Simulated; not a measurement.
The calculation used an electronic-structure code, DFT PBE, scalar-relativistic, plane waves, PAW. All cells share a 420 eV cutoff and Γ-centred k meshes spaced at most about 0.3 Å⁻¹ (about 0.25 or finer for metals, 2π included). No spin polarisation.

Each guess is relaxed in cell and atoms at zero pressure, on a coarse mesh first where it starts far from rest and then on a converged one. The steps can't lower the symmetry of the start, but it can rise. Energies are static (0 K, no zero-point motion).

Two unrelaxed guesses for Si₅C:

Guess 1.

```xyz
6
Lattice="0.0000 3.6780 3.6780 3.6780 0.0000 3.6780 3.6780 3.6780 0.0000" Properties=species:S:1:pos:R:3 pbc="T T T"
Si    5.5170    5.5170    5.5170
Si    4.5975    4.5975    2.7585
Si    4.5975    2.7585    4.5975
Si    2.7585    4.5975    4.5975
Si    2.7585    2.7585    2.7585
C     0.0000    0.0000    0.0000
```

Guess 2.

```xyz
6
Lattice="1.9486 -5.8460 0.0000 1.9486 5.8460 0.0000 0.0000 0.0000 3.8973" Properties=species:S:1:pos:R:3 pbc="T T T"
Si    1.9487   -3.8973    0.0000
Si    1.9486    1.9487    1.9487
Si    1.9486   -1.9487    1.9487
Si    0.0000    0.0000    1.9487
Si    1.9486    3.8973    0.0000
C     1.9486    0.0000    0.0000
```

Question: Which guess leads to the lower structure, and by how much?

Answer: Guess 2 ends lower, by 0.66 eV/atom. Guess 1: F-43m at 16.6 Å³/atom → F-43m at 14.4 Å³/atom; Guess 2: Cmmm at 14.8 Å³/atom → Cmmm at 13.3 Å³/atom. Counting Si atoms around C (those within 1.25 times the shortest such distance or 1.15 times the sum of covalent radii, 1.27 where that leaves under three; the shortest distance is added where it exceeds 1.18 times the sum of covalent radii), the end of guess 1 has C 16 from 2.9 Å and the end of guess 2 has C 4. The end of guess 1 holds Si–Si bonds in all directions (shortest 2.47 Å); in the end of guess 2 the shortest Si–Si distance is 2.57 Å, near bonding range too. End of guess 1. Conventional cell: a = 7.011 Å. Around Si on a site of symmetry 3m lie 6 Si at 2.47–2.49 Å, 3 C at 2.91 Å and 3 Si at 2.91 Å; Si on a site of symmetry -43m is surrounded by 12 Si at 2.91 Å and 4 C at 3.04 Å; C is surrounded by 16 Si at 2.91–3.04 Å (long against covalent radii, as for large ions). End of guess 2. Conventional cell: a = 4.950 Å, b = 11.408 Å, c = 2.835 Å. Si on a site of symmetry m2m is surrounded by 8 Si at 2.57–2.83 Å and 4 Si at 3.00 Å; around Si on a second site of symmetry m2m lie 2 C at 1.93 Å, 3 Si at 2.57–2.63 Å, 4 Si at 2.80–2.83 Å and 4 Si at 3.00 Å; C is surrounded by 4 Si at 1.93 Å, 2 C at 2.83 Å and 4 Si at 2.85 Å; 1 more site not described.

Ends held by symmetry can be saddle points. Neither end is the lowest form computed: that has space group P2_1 (No. 4) and lies 0.32 eV/atom below the better end. Even the lowest of the cells shown lies +0.73 eV/atom against the elements. C stands nearly free of neighbours here, and without spin polarisation the energy of such atoms comes out too high. Some candidate types were left out of the draw beforehand, so a known form may be missing.
